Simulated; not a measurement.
The system is CuO.

```xyz
4
Lattice="3.1795 0.0000 0.0000 -1.5898 2.7536 0.0000 0.0000 0.0000 4.4315" Properties=species:S:1:pos:R:3 pbc="T T T"
Cu    0.0000    0.0000    0.0000
Cu    0.0000    0.0000    2.2157
O     0.0000    1.8357    1.1079
O     1.5898    0.9179    3.3236
```

Measurements of this composition are mostly on another form, of space group No. 15.

Base run:

| Quantity | Value |
| --- | --- |
| Program | unnamed code |
| Functional | LDA |
| Potentials or basis | built-in PAW |
| Cutoff | 420 eV (not typed: the program's choice for these potentials) |
| k mesh | 10 × 10 × 6 |
| Occupations | fermi-dirac, width 0.05 eV |
| Spin | no spin polarisation |
| Hubbard terms | Cu d U = 3 eV |

Its results: band gap on the k mesh none (metal or under the smearing width); pressure -8.5 GPa.

Problem. The run is repeated on the same cell with these changes: hubbard terms from Cu d U = 3 eV to Cu d U = 6 eV. What comes out?

Solution. Band gap on the k mesh none (metal or under the smearing width); pressure -6.5 GPa.

Caveats: the run has no spin polarisation; U without spin polarisation on a metal has little footing; the PAW data sets come from PBE, with cores solved anew for the run's functional, which leaves a small shift of forces and pressure.

Cost: of two timed runs behind this (inputs of 4 atoms), the shorter took 6.8 s of wall time and the longer 6.9 s, on 2 threads of Arm Neoverse V2. Launch command: `dft run input.yaml --threads 2 --pin off --max-ram 5632MiB --backend cpu --events-out ev --progress --plain --runs-dir out`. The hosts were shared, so the times are rough. The program was a development build.
